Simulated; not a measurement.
An input:

```yaml
crystal:
  lattice:
    - [3.7614581662, 0.0, 0.0]
    - [-1.8807290831, 3.2575183272, 0.0]
    - [0.0, 0.0, 12.6271797236]
  atoms:
    - { symbol: Pr, position: [0.0, 1.0, 1.0], spin: 2.359 }
    - { symbol: Pr, position: [0.0, 1.0, 0.5], spin: 2.359 }
    - { symbol: Pr, position: [0.3333333333, 0.6666666667, 0.75], spin: -2.381 }
    - { symbol: Pr, position: [0.6666666667, 0.3333333333, 0.25], spin: -2.381 }
hamiltonian:
  xc: revpbe
  pseudopotentials:
    kind: paw
    paw:
      Pr: "pseudopotentials/Pr.paw"
basis:
  ecutwfc: 420
  fft_grid_basis: typed
kpoints:
  mp_grid: { grid: [13, 13, 4], shift: [0, 0, 0] }
magnetization:
  spin_polarized: true
scf:
  occupations: { method: fermi_dirac, width: 0.05 }
output:
  stress: true
```

and its output:

```
band count auto-derived: 59 (N_el = 52.0; filled up to band 26; 37 by the electrons, moments and atoms)
Engine: dft, x86_64-unknown-linux-gnu
Pseudopotentials: kind: paw
Pseudopotential: Pr, paw, valence charge 13, recommended cutoff 420 eV (normal) 
Functional definition: revPBE
  parameter kappa = 1.245
  parameter beta = 0.06672455060314922
  exchange = pbe_x(kappa = kappa, mu = beta*pi^2/3)
  correlation = pbe_c(beta = beta)
Crystal: 4 atoms, lattice volume = 154.721 Å³
Basis set: ecut = 420 eV, 3031 PW (Γ)
Bands: 59, of which v1, the nominal top of the filled ones, is band 26 counted from 1 (25 counted from 0)
Symmetry: 24 space group operations
Space group: P63/mmc (ITA 194), of the structure as read, at distance tolerance 5.4e-5 Å
Magnetic group: BNS 194.263 (UNI 1493), of the structure as read, at distance tolerance 5.4e-5 Å
k-points: 63 of 676
Non-local potential: Pr, projectors of the file, l = 0: 3, l = 1: 2, l = 2: 2, l = 3: 3
PAW form: soft (Blöchl's): semilocal exchange-correlation on the pseudo side does not see the compensation charge
PAW frozen core: Pr, regenerated for the run's functional, and the local potential with it (the file was generated under x = pbe(κ = 0.804, μ = 0.2195149727645171), c = pbe(β = 0.06672455060314922))
PAW one-centre angular grid: Pr, 590 points (default); XC on 64 Gauss nodes
Initial density: superposition of atomic densities (chi_scale 0.1, normalization cell)
Starting moments: Σ|m| = 9.48 μB on 4 of 4 sites
Initial wavefunctions: pseudopotential atomic-orbital guess
Functional: x = revpbe(κ = 1.245, μ = 0.2195149727645171), c = pbe(β = 0.06672455060314922)
iter 1 solved again at ethr=3.06e-4 eV; its pass at ethr=3.10e-3 eV (dr2=1.59e-1 eV) is discarded
SCF iter   1: F=—  HF=-27763.344577 eV  |F-HF|=—  |Δ(HF+E_count)|=         —  Δρ=3.15e-2 (↑3.15e-2 ↓3.15e-2)  dr2=1.62e-1  dr2_m=1.36e0  M=-0.074 μB ∫|m|=9.225 μB  β_m=0.30  ethr=3.06e-4  ⟨swp⟩=2.1  Hψ=32665  notcnv=0
Mixer restart at iter 1: flushing history
spin=Collinear: Kerker preconditioning applied to the charge; magnetization (m = ρ↑ − ρ↓) channel mixes plain (no charge-response kernel on spin).
SCF iter   2: F=—  HF=-27764.145772 eV  |F-HF|=—  |Δ(HF+E_count)|=         —  Δρ=2.41e-2 (↑2.41e-2 ↓2.41e-2)  dr2=5.75e-2  dr2_m=7.89e-1  M=-0.063 μB ∫|m|=9.396 μB  β_m=0.30  ethr=3.06e-4  ⟨swp⟩=2.0  Hψ=14843  notcnv=0
...
iter 1 solved again at ethr=5.48e-11 eV; its pass at ethr=3.10e-3 eV (dr2=2.85e-8 eV) is discarded
SCF iter   1: F=—  HF=-27766.128963 eV  |F-HF|=—  |Δ(HF+E_count)|=         —  Δρ=3.12e-6 (↑1.13e-6 ↓3.12e-6)  dr2=2.82e-8  dr2_m=3.76e-9  M=-0.023 μB ∫|m|=10.555 μB  β_m=0.30  ethr=5.48e-11  ⟨swp⟩=2.0  Hψ=52754  notcnv=0  defer=25
spin=Collinear: Kerker preconditioning applied to the charge; magnetization (m = ρ↑ − ρ↓) channel mixes plain (no charge-response kernel on spin).
SCF iter   2: F=—  HF=-27766.128963 eV  |F-HF|=—  |Δ(HF+E_count)|=   1.13e-8  Δρ=1.64e-5 (↑9.96e-6 ↓1.64e-5)  dr2=8.40e-7  dr2_m=1.30e-7  M=-0.023 μB ∫|m|=10.555 μB  β_m=0.18  ethr=5.43e-11  ⟨swp⟩=7.8  Hψ=54787  notcnv=0  recentre
SCF iter   3: F=—  HF=-27766.128963 eV  |F-HF|=—  |Δ(HF+E_count)|=   9.33e-9  Δρ=6.54e-6 (↑6.54e-6 ↓4.97e-6)  dr2=1.87e-7  dr2_m=2.39e-8  M=-0.023 μB ∫|m|=10.555 μB  β_m=0.12  ethr=5.43e-11  ⟨swp⟩=1.2  Hψ=17649  notcnv=0
SCF iter   4: F=-27766.128963 eV  HF=-27766.128963 eV  |F-HF|=4.47e-10  |Δ(HF+E_count)|=   1.71e-9  Δρ=7.95e-7 (↑7.95e-7 ↓6.23e-7)  dr2=2.39e-9  dr2_m=5.50e-10  M=-0.023 μB ∫|m|=10.555 μB  ethr=5.43e-11  ⟨swp⟩=1.9  Hψ=37640  notcnv=0
SCF 3 converged in 4 iterations: F = -27766.128963 eV  dr2 = 2.39e-9
Symmetry: 2 space group operations
k-points: 189 of 676 (time reversal used)
iter 1 solved again at ethr=4.62e-12 eV; its pass at ethr=1.92e-6 eV (dr2=2.40e-9 eV) is discarded
SCF iter   1: F=—  HF=-27766.128963 eV  |F-HF|=—  |Δ(HF+E_count)|=         —  Δρ=7.95e-7 (↑7.95e-7 ↓6.22e-7)  dr2=2.40e-9  dr2_m=5.50e-10  M=-0.023 μB ∫|m|=10.555 μB  ethr=4.62e-12  ⟨swp⟩=1.0  Hψ=88138  notcnv=0
spin=Collinear: Kerker preconditioning applied to the charge; magnetization (m = ρ↑ − ρ↓) channel mixes plain (no charge-response kernel on spin).
SCF iter   2: F=—  HF=-27766.128963 eV  |F-HF|=—  |Δ(HF+E_count)|=   7.76e-8  Δρ=3.52e-5 (↑3.52e-5 ↓3.43e-5)  dr2=6.73e-6  dr2_m=8.41e-7  M=-0.024 μB ∫|m|=10.555 μB  β_m=0.30  ethr=4.62e-12  ⟨swp⟩=4.7  Hψ=47918  notcnv=0
SCF iter   3: F=—  HF=-27766.128969 eV  |F-HF|=—  |Δ(HF+E_count)|=   6.73e-6  Δρ=3.58e-4 (↑3.58e-4 ↓3.57e-4)  dr2=6.27e-4  dr2_m=8.97e-5  M=-0.008 μB ∫|m|=10.555 μB  β_m=0.16  ethr=4.62e-12  ⟨swp⟩=3.9  Hψ=51728  notcnv=0  recentre
SCF iter   4: F=-27766.128963 eV  HF=-27766.128963 eV  |F-HF|=2.66e-8  |Δ(HF+E_count)|=   6.80e-6  Δρ=1.06e-6 (↑9.30e-7 ↓1.06e-6)  dr2=3.07e-8  dr2_m=3.80e-10  M=-0.023 μB ∫|m|=10.555 μB  ethr=4.62e-12  ⟨swp⟩=1.1  Hψ=69773  notcnv=0
SCF 4 converged in 4 iterations: F = -27766.128963 eV  dr2 = 3.07e-8
iter 1 solved again at ethr=4.62e-12 eV; its pass at ethr=1.92e-6 eV (dr2=2.40e-9 eV) is discarded
SCF iter   1: F=—  HF=-27766.128963 eV  |F-HF|=—  |Δ(HF+E_count)|=         —  Δρ=7.95e-7 (↑7.95e-7 ↓6.22e-7)  dr2=2.40e-9  dr2_m=5.50e-10  M=-0.023 μB ∫|m|=10.555 μB  ethr=4.62e-12  ⟨swp⟩=1.0  Hψ=88030  notcnv=0
spin=Collinear: Kerker preconditioning applied to the charge; magnetization (m = ρ↑ − ρ↓) channel mixes plain (no charge-response kernel on spin).
SCF iter   2: F=—  HF=-27766.131646 eV  |F-HF|=—  |Δ(HF+E_count)|=   2.68e-3  Δρ=9.38e-4 (↑6.40e-4 ↓9.38e-4)  dr2=2.93e-3  dr2_m=4.31e-4  M=-0.016 μB ∫|m|=10.529 μB  ethr=1.92e-6  ⟨swp⟩=1.0  Hψ=76103  notcnv=0
SCF iter   3: F=—  HF=-27766.193773 eV  |F-HF|=—  |Δ(HF+E_count)|=   6.21e-2  Δρ=3.13e-2 (↑2.60e-2 ↓3.13e-2)  dr2=4.47e0  dr2_m=5.75e-1  M=1.185 μB ∫|m|=10.435 μB  ethr=1.92e-6  ⟨swp⟩=1.0  Hψ=66826  notcnv=0
SCF iter   4: F=—  HF=-27766.142290 eV  |F-HF|=—  |Δ(HF+E_count)|=   5.15e-2  Δρ=3.20e-3 (↑3.20e-3 ↓1.60e-3)  dr2=2.41e-2  dr2_m=4.33e-3  M=-0.114 μB ∫|m|=10.512 μB  ethr=1.92e-6  ⟨swp⟩=1.0  Hψ=64876  notcnv=0
SCF iter   5: F=—  HF=-27766.252924 eV  |F-HF|=—  |Δ(HF+E_count)|=   1.11e-1  Δρ=4.39e-2 (↑3.56e-2 ↓4.39e-2)  dr2=8.37e0  dr2_m=1.11e0  M=1.629 μB ∫|m|=10.362 μB  ethr=1.92e-6  ⟨swp⟩=1.1  Hψ=71058  notcnv=0
SCF iter   6: F=—  HF=-27766.146875 eV  |F-HF|=—  |Δ(HF+E_count)|=   1.06e-1  Δρ=1.72e-3 (↑1.72e-3 ↓8.81e-4)  dr2=6.36e-3  dr2_m=1.31e-3  M=-0.072 μB ∫|m|=10.509 μB  ethr=1.92e-6  ⟨swp⟩=1.0  Hψ=65648  notcnv=0
SCF iter   7: F=—  HF=-27766.146709 eV  |F-HF|=—  |Δ(HF+E_count)|=   1.66e-4  Δρ=4.37e-5 (↑2.06e-5 ↓4.37e-5)  dr2=6.69e-6  dr2_m=8.53e-7  M=-0.056 μB ∫|m|=10.557 μB  ethr=1.92e-6  ⟨swp⟩=1.0  Hψ=48377  notcnv=0
SCF iter   8: F=—  HF=-27766.146729 eV  |F-HF|=—  |Δ(HF+E_count)|=   2.04e-5  Δρ=1.76e-5 (↑1.21e-5 ↓1.76e-5)  dr2=1.18e-6  dr2_m=1.60e-7  M=-0.057 μB ∫|m|=10.556 μB  ethr=1.82e-8  ⟨swp⟩=1.0  Hψ=55445  notcnv=0
```

The calculation hadn't finished when its time ran out.

Open f shells have many self-consistent states, so the state found may not be the lowest.

Run time: the revPBE equation of state behind this (4 atoms in its input) was stopped at its time limit after 13 min of wall time on 4 threads (processor not recorded). The program was a development build.
